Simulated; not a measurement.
Energy, volume and coordination in InSb₂As₃

All numbers below come from DFT PBE, scalar-relativistic, plane waves, PAW. Settings: cutoff 420 eV, Γ-centred meshes spaced at most about 0.3 Å⁻¹, and about 0.25 Å⁻¹ or finer for metals (2π included), Gaussian smearing. No spin polarisation.

All energies are static (0 K, no zero-point motion). Rows are sorted by volume; energies count from the lowest form computed. Coordination counts As atoms around In and Sb (those within 1.25 times the shortest such distance or 1.15 times the sum of covalent radii; a plus sign parts nearer from farther groups; a slash parts the counts of unlike sites). The table shows 5 of 11 forms computed.

| row | form | source | atoms | coordination | V (Å³/atom) | gap on mesh (eV) | ΔE (meV/atom) |
| --- | --- | --- | --- | --- | --- | --- | --- |
| 1 | P-3m1 | invented | 6 | In 6, Sb 6 | 24.7 | 0 | 30 |
| 2 | P4mm | invented | 6 | In 4, Sb 1/4+4 | 25.9 | 0 | ? |
| 3 | Cm | invented | 6 | In 5+1, Sb 3+2/3+3 | 26.0 | 0 | 0 |
| 4 | P4/mmm | invented | 6 | In 4, Sb 4 | 27.7 | 0 | 371 |
| 5 | P3m1 | invented | 6 | In 3, Sb 3 | 27.7 | 0 | 93 |

The cell of row 2:

```xyz
6
Lattice="3.9566 0.0000 0.0000 0.0000 3.9566 0.0000 0.0000 0.0000 9.9382" Properties=species:S:1:pos:R:3 pbc="T T T"
In    0.0000    0.0000    5.6111
Sb    1.9783    1.9783    7.1630
Sb    0.0000    0.0000    2.2969
As    1.9783    0.0000    0.1979
As    0.0000    1.9783    0.1979
As    1.9783    1.9783    4.4095
```

Question: How far above the lowest form does the open row lie?

Answer: 256 meV/atom, which puts it above row 5 and below row 4. Counting As atoms around In and Sb, row 2 has In 4, Sb 1/4+4 and the lowest form (row 3) has In 5+1, Sb 3+2/3+3.

An observed structure of this formula, if there is one, may be missing.

Weakly bound directions are ill-defined at this level, which has no dispersion term (P3m1, P4mm), and this can change margins and order among such cells. These runs have no spin–orbit coupling, which can matter for Sb. Cells relaxed within their symmetry can be saddle points. Some structure types and database cells were kept out of the candidates from the start, so a known form may be missing.
